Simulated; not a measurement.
**PbI2: the cell at several levels of theory**

Aim: relax PbI2 built on the database structure prototype with PBE-D3(BJ), r2SCAN+rVV10 and PBE-D4 and see how far the functionals disagree on the cell.

Code: an electronic-structure code. PAW datasets, plane waves, zero pressure. The values are computed, spin-unpolarised, and not measurements.

## (1) The cell

Space group P-3m1 (No. 164), trigonal; conventional cell a = 4.613 Å, c = 7.257 Å, 44.57 Å³ an atom. Around Pb lie 6 I at 3.26 Å; around I lie 3 Pb at 3.26 Å.

The structure in full:

```xyz
3
Lattice="4.6127 0.0000 0.0000 -2.3063 3.9947 0.0000 0.0000 0.0000 7.2570" Properties=species:S:1:pos:R:3 pbc="T T T"
Pb    0.0000    0.0000    0.0000
I     2.3063    1.3316    5.3771
I     0.0000    2.6631    1.8800
```

## (2) Relaxation with PBE-D3(BJ)

Input file input.yaml:

```yaml
crystal:
  lattice:
    - [4.6126901201, 0.0, 0.0]
    - [-2.3063450601, 3.9947068238, 0.0]
    - [0.0, 0.0, 7.2570292713]
  atoms:
    - { symbol: Pb, position: [0.0, 0.0, 0.0] }
    - { symbol: I, position: [0.66666667, 0.33333333, 0.74094648] }
    - { symbol: I, position: [0.33333333, 0.66666667, 0.25905352] }
kpoints:
  mp_grid: { grid: [6, 6, 4] }
hamiltonian:
  xc: pbe
  dispersion: d3bj
scf:
  occupations: { method: fermi_dirac, width: 0.02 }
relax:
  f_tol: 0.005
  cell: {}
```

Run with:

```console
$ dft run input.yaml --threads 2 --pin off --max-ram 29491MiB --backend cpu --events-out ev --progress --plain --runs-dir out
```

Output, cut to the lines that bear on the results:

```text
[...]
Pseudopotentials: kind: paw
Pseudopotential: Pb, paw, valence charge 14, recommended cutoff 420 eV (normal), Pb.paw
Pseudopotential: I, paw, valence charge 17, recommended cutoff 420 eV (normal), I.paw
Functional definition: PBE
[...]
Crystal: 3 atoms, lattice volume = 133.721 Å³
Basis set: ecut = 420 eV, 2635 PW (Γ), exchange–correlation on 64×64×100 points (8 copies of the dense FFT grid, shifted against one another)
Bands: 29, of which v1, the nominal top of the filled ones, is band 24 counted from 1 (23 counted from 0)
Symmetry: 12 space group operations
Space group: P-3m1 (ITA 164), of the structure as read, at distance tolerance 5.1e-5 Å
k-points: 24 of 144
[...]
SCF iter   1: F=—  HF=-26935.083183 eV  |F-HF|=—  |Δ(HF+E_count)|=         —  Δρ=6.35e-4  dr2=4.61e-4  ethr=1.77e-3  ⟨swp⟩=9.2  Hψ=3580  notcnv=0
[...]
relax step   1: F+E_penalty+E_count = -26935.08182769 eV  Δ(F+E_penalty+E_count) = +0.000e0 eV  max|allowed force component| = 1.291e-3 eV/Å  Δτ_max = 0.0000 Å  P = -0.603 GPa  Ω = 133.721 Å³  (6 SCF iters, dr2 threshold 1.00e-7 eV, accepted)
[...]
relax step   6: F+E_penalty+E_count = -26935.10083914 eV  Δ(F+E_penalty+E_count) = -8.005e-5 eV  max|allowed force component| = 3.955e-4 eV/Å  Δτ_max = 0.0011 Å  P = +0.003 GPa  Ω = 125.458 Å³  energy of the carried Pulay correction = +8.142e-4 eV  (7 SCF iters, accepted)
[...]
relax step   7: F+E_penalty+E_count = -26935.10002608 eV  Δ(F+E_penalty+E_count) = +8.131e-4 eV  max|allowed force component| = 4.298e-4 eV/Å  Δτ_max = 0.0000 Å  P = +0.002 GPa  Ω = 125.458 Å³  stress off target by 2.35e-3 GPa  SCF on the basis re-selected at this cell (its energy is not [...]
SCF converged after 5 iterations
Free energy (F): -26935.100026 eV
[...]
E sigma→0 (E₀):  -26935.100026 eV
Fermi energy:    6.299759 eV
[...]
--- Forces (eV/Å), atoms counted from 1 ---
  atom   1  Pb    -0.00000000     0.00000000     0.00000000
  atom   2  I     -0.00000000     0.00000000     0.00042983
  atom   3  I      0.00000000    -0.00000000    -0.00042983
[...]
--- Stress (GPa, compression-positive) ---
        0.002352      -0.000000      -0.000000
        0.000000       0.002352      -0.000000
       -0.000000      -0.000000       0.001083
  P = ⅓ Tr σ = 0.0019 GPa (0.019 kbar)
--- Relaxed structure (6 steps of the walk, 6 accepted, 1 SCFs on fresh bases) ---
  F+E_penalty+E_count = -26935.10002608 eV   max|allowed force component| = 4.298e-4 eV/Å   (the final SCF, on the basis selected at the relaxed cell)
  cell:  # Å, volume = 125.4583 Å³
    - [4.559070319598404, 2.8532023348519512e-11, 7.571061520259226e-18]
    - [-2.2795351598239115, 3.9482707143975917, -5.472183269586341e-29]
    - [1.1911360537241166e-17, 6.8770272125908514e-18, 6.9697314275999345]
  atoms:
    - { symbol: Pb, position: [1.7045348446110249e-34, -5.574517972107101e-35, 4.780808816183965e-19] }
    - { symbol: I, position: [0.6666666666666666, 0.3333333333333333, 0.7289692612213643] }
    - { symbol: I, position: [0.3333333333333333, 0.6666666666666667, 0.2710307387786353] }
```

Wall time 12 s (2 threads of AMD EPYC 7R13 (Zen 3), shared host); peak memory 0.59 GiB.

The path of the relaxation:

```csv
step,energy change (meV/atom),largest force (eV/Å),pressure (GPa),volume (Å³/atom)
1,0.0,0.0013,-0.60,44.574
2,-5.2,0.0431,-0.33,42.649
3,-5.6,0.0733,0.38,41.413
4,-6.2,0.0085,0.02,41.764
5,-6.3,0.0009,0.01,41.822
6,-6.3,0.0004,0.00,41.819
7,-6.1,0.0004,0.00,41.819
```

Step 7 solves the same cell on a plane-wave basis chosen anew, so the energy can jump there without a move.

The table lists every geometry solved, with passes on a fresh basis, whose energies don't compare exactly with the rows above.

|  | before | after | change |
| --- | --- | --- | --- |
| a (Å) | 4.613 | 4.559 | -1.16 % |
| c (Å) | 7.257 | 6.970 | -3.96 % |
| volume (Å³/atom) | 44.574 | 41.819 | -6.18 % |
| shortest distance (Å) | 3.260 | 3.240 | -0.61 % |
| space group | P-3m1 | P-3m1 | same |

[end of part 1 of 2]
